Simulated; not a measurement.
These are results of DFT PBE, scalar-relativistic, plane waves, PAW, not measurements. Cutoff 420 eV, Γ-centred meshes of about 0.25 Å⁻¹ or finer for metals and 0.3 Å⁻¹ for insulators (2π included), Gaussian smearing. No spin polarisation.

These are static total energies at zero pressure.

Two forms of HfTe6Mo were relaxed alike.

A. Space group P-6m2 (No. 187), hexagonal, a = 10.940 Å, c = 3.174 Å. Hf is surrounded by 6 Te at 2.91 Å and 2 Hf at 3.17 Å; around Te on its first site lie 2 Hf at 2.91 Å and 2 Te at 3.17 Å; Te on its second site is surrounded by 2 Mo at 2.70 Å and 2 Te at 3.17 Å; Mo is surrounded by 6 Te at 2.70 Å and 2 Mo at 3.17 Å.

B. Space group P3m1 (No. 156), trigonal, a = 3.727 Å, c = 20.445 Å. Around Hf lie 6 Te at 2.86 Å; Te on its first site has 3 Te at 3.02 Å; Te on its second site has 3 Te at 3.02 Å; around Te on its third site lie 3 Hf at 2.86 Å; Mo is surrounded by 6 Te at 2.77 Å; 3 more sites not described.

Question: Which is lower in energy, and by how much?

Answer: B is lower, by 55 meV/atom. A has space group P-6m2 (No. 187), 41.1 Å³/atom and no gap on its mesh; B has space group P3m1 (No. 156), 30.7 Å³/atom and no gap. B holds Te–Te nets (shortest 3.02 Å); in A the shortest Te–Te distance is 3.17 Å, near bonding range too. Both come from trial cells of a structure search.

No dispersion correction is applied, so the spacing and binding between layers, chains or molecules are poorly described (P-6m2, P3m1), and this can change margins and order among such cells. These runs have no spin–orbit coupling, which can matter for Hf and Te. Trial moments fell under 0.15 μB along the way in P3m1; another start might hold them. Cells relaxed within their symmetry can be saddle points.

Wall-clock times with 8 atoms in the input, where recorded: PBE single point, 57 s on one thread; PBE cell relaxation (2 runs), 2.9 to 8.8 min each on 1 to 4 threads. They ran on Intel Xeon Platinum 8259CL (Skylake/Cascade Lake). Launch command of the longest: `dft run input.yaml --threads 1 --pin off --max-ram 2560MiB --backend cpu --events-out ev --progress --plain --runs-dir out`. This isn't a like-for-like benchmark. The hosts were shared, so the times are rough. The program was a development build.
